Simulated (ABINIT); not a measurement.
Crystal: Hf2S.

```
Hf S
1.0
     3.72491    0.00000    0.00000
     0.00000    3.72491    0.00000
     0.00000    0.00000    5.25705
Hf S
2 1
Direct
  0.50000 0.50000 0.00000
  0.50000 0.50000 0.50000
  0.00000 0.00000 0.50000
```

The cell was built by a generator and needn't be a form met in nature.

Base run:

* Program: ABINIT 10.8.3 (patched build)
* Functional: PW91
* Potentials or basis: PseudoDojo NC SR PBE v0.5 standard
* Cutoff: 789 eV
* k mesh: 5 × 5 × 4
* Occupations: fermi-dirac, width 0.05 eV
* Spin: no spin polarisation

Its results: band gap on the k mesh none (metal or under the smearing width); pressure -3.4 GPa.

Task: The run is repeated on the same cell with these changes: functional from PW91 to RPBE; potentials or basis from PseudoDojo NC SR PBE v0.5 standard to PseudoDojo NC SR PBE v0.4.1 standard; cutoff from 789 eV to 707 eV. What comes out?

Result: Band gap on the k mesh none (metal or under the smearing width); pressure -1.5 GPa.

Caveats: the potentials were made for another functional, which shifts forces and pressure; this build's PW91 may differ from other programs' (some runs).

Not every run made on this cell is shown here.

Wall-clock times with 3 atoms in the input: RPBE single point, 45 s; PW91 single point, 54 s. They ran on one thread of Arm Neoverse V1. Launch command: `abinit run.abi > log 2>&1`. Each time covers all that its run computed. The hosts were shared, so the times are rough.
